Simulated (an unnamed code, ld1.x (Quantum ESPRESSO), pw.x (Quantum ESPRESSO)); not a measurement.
# From atom to crystal: ultrasoft potential for rhenium

| Property | Result |
| --- | --- |
| Element | rhenium |
| Generator | ld1.x (Quantum ESPRESSO) 7.5 |
| Type | ultrasoft |
| Functional | PBE |
| Relativity | scalar-relativistic |
| Frozen core | [Xe] 4f14 |
| Valence charge | 7 |
| Reference configuration | 5d5 6s2 6p0 |
| Partial waves | 6s (bound): rcut 2.20, rcutus 2.90 bohr; 6s channel at 0.05 Ry: rcut 2.20, rcutus 2.90 bohr; 6p (bound, empty): rcut 2.90, rcutus 4.05 bohr; 6p channel at 1.1 Ry: rcut 2.90, rcutus 4.05 bohr; 5d (bound): rcut 2.55, rcutus 2.75 bohr; 5d channel at 0.5 Ry: rcut 2.55, rcutus 2.75 bohr |
| Local potential | all-electron potential smoothed inside 3.10 bohr (lloc = -2) |
| Core correction | none |
| Augmentation charge | PSQ, inside the norm-conserving radii |

Atomic tests: cutoffs needed: 12 Ry and 21 Ry (the cutoffs (Ry, on a coarse ladder) from which the occupation-weighted sum of valence levels, in a spherical-Bessel basis at the reference potential, stays within 10 and 1 mRy of its value at 400 Ry); ghost test: no extra level below or beside the all-electron valence levels (s, p, d, f tested) (spherical-Bessel basis up to 400 Ry, 20 bohr box); configuration tests: 1 of 7 tests not solved or not reliable.

Crystal test: fcc Re in pw.x 7.5, no spin, 14³ k-points, Fermi–Dirac smearing 0.01 Ry, cutoffs 40/320 Ry. The lattice is a test structure that the element need not adopt, and mesh and smearing are coarse.

pw.x input:

```
&control
  calculation='scf', prefix='x', pseudo_dir='./', outdir='./tmp', tstress=.true., disk_io='low'
/
&system
  ibrav=0, nat=1, ntyp=1, ecutwfc=40, ecutrho=320, nbnd=11,
  occupations='smearing', smearing='fd', degauss=0.01
/
&electrons
  conv_thr=1e-09, mixing_beta=0.4, electron_maxstep=70
/
ATOMIC_SPECIES
Re 1.0 Re.UPF
CELL_PARAMETERS angstrom
  0.00000000 1.95725981 1.95725981
  1.95725981 0.00000000 1.95725981
  1.95725981 1.95725981 0.00000000
ATOMIC_POSITIONS crystal
Re 0.0000 0.0000 0.0000
K_POINTS automatic
14 14 14 0 0 0
```

```bash
pw.x < Re.scf.in > Re.scf.out
```

**Question.** How does the run end?

**Answer.** It converges; the pressure is 16.34 GPa against 0.45 GPa from all-electron LAPW. The largest radius (4.05 bohr) exceeds half the bond length (2.62 bohr), so the spheres overlap, which is one possible source of error among others. This is a poor potential for the solid. Atomic configuration tests: 1 of 7 tests not solved or not reliable. The log shows:

```
     number of electrons       =         7.00
     number of Kohn-Sham states=           11
     kinetic-energy cutoff     =      40.0000  Ry
     charge density cutoff     =     320.0000  Ry
     scf convergence threshold =      1.0E-09
     Exchange-correlation= PBE
     number of k points=   104  Fermi-Dirac smearing, width (Ry)=  0.0100
     iteration #  1     ecut=    40.00 Ry     beta= 0.40
     total energy              =     -22.71862043 Ry
     estimated scf accuracy    <       0.04167594 Ry
     iteration #  2     ecut=    40.00 Ry     beta= 0.40
     total energy              =     -22.72130332 Ry
     estimated scf accuracy    <       0.00328250 Ry
     iteration #  3     ecut=    40.00 Ry     beta= 0.40
     total energy              =     -22.72208412 Ry
     estimated scf accuracy    <       0.00018252 Ry
     iteration #  4     ecut=    40.00 Ry     beta= 0.40
     c_bands:  1 eigenvalues not converged
     total energy              =     -22.72211811 Ry
     estimated scf accuracy    <       0.00002220 Ry
     iteration #  5     ecut=    40.00 Ry     beta= 0.40
     c_bands:  1 eigenvalues not converged
     total energy              =     -22.72212524 Ry
     estimated scf accuracy    <       0.00000325 Ry
     iteration #  6     ecut=    40.00 Ry     beta= 0.40
     total energy              =     -22.72212601 Ry
     estimated scf accuracy    <          7.5E-09 Ry
     iteration #  7     ecut=    40.00 Ry     beta= 0.40
     the Fermi energy is    16.7178 ev
!    total energy              =     -22.72212605 Ry
     estimated scf accuracy    <          9.3E-10 Ry
     smearing contrib. (-TS)   =      -0.00423061 Ry
     The total energy is F=E-TS. E is the sum of the following terms:
     one-electron contribution =      12.10040910 Ry
     hartree contribution      =       0.76220130 Ry
     xc contribution           =      -5.21049029 Ry
     ewald contribution        =     -30.37001555 Ry
     convergence has been achieved in   7 iterations
          total   stress  (Ry/bohr**3)                   (kbar)     P=      163.44
```

Timing: one of the runs behind this needed 3.9 s on one thread (processor not recorded).
